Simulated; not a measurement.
Kick test of a cell of TmH₃

It was reached by relaxing an invented guess, and it needn't be the stable form of this composition.

Computed with DFT PBE, scalar-relativistic, plane waves, PAW, and for the lanthanide a 4f-in-core norm-conserving potential. Cutoff 690 eV; k points 6×6×8 on the computed 8-atom cell (Γ-centred); Gaussian smearing, width 0.02 eV; no spin polarisation.

The cell below (8 atoms, space group P6_3/m (No. 176)) is relaxed within its symmetry.

```yaml
crystal:
  lattice:
    - [5.47612, 0.00000, 0.00000]
    - [-2.73806, 4.74246, 0.00000]
    - [0.00000, 0.00000, 3.43368]
  atoms:
    - { symbol: Tm, position: [0.33333, 0.66667, 0.25000] }
    - { symbol: Tm, position: [0.66667, 0.33333, 0.75000] }
    - { symbol: H, position: [0.41526, 0.32396, 0.25000] }
    - { symbol: H, position: [0.09130, 0.41526, 0.75000] }
    - { symbol: H, position: [0.67604, 0.09130, 0.25000] }
    - { symbol: H, position: [0.58474, 0.67604, 0.75000] }
    - { symbol: H, position: [0.90870, 0.58474, 0.25000] }
    - { symbol: H, position: [0.32396, 0.90870, 0.75000] }
```

For the test it was strained at random (σ = 1.5 % a component), the atoms were moved at random (σ = 0.10 Å), and all was relaxed again on a coarse 4×3×3 mesh (in the run’s order of axes) with 0.10 eV smearing, with no symmetry imposed.

**Question.** What happens?

**Answer.** It returns, within 1 meV/atom of the unmoved cell on that mesh and with the same symmetry when read at 0.1 Å (P2_1/m at 0.01 Å, so small strains and shifts remain). No instability shows in this cell; modes of other wave vectors, which need another repeat, aren't tested.

The lanthanide is trivalent by construction, without f bands, f moments or other valences.

Wall times with 8 atoms in the input, where recorded: PBE single point, 1 s; PBE cell relaxation (2 runs), 6.4 to 15 s each. They ran on one thread of AMD EPYC 9R45 (Zen 5). Launch command: `dft run input.yaml --threads 1 --pin off --max-ram 2816MiB --backend cpu --events-out ev --progress --plain --runs-dir out`. This isn't a like-for-like benchmark. The hosts were shared, so the times are rough. The program was a development build.
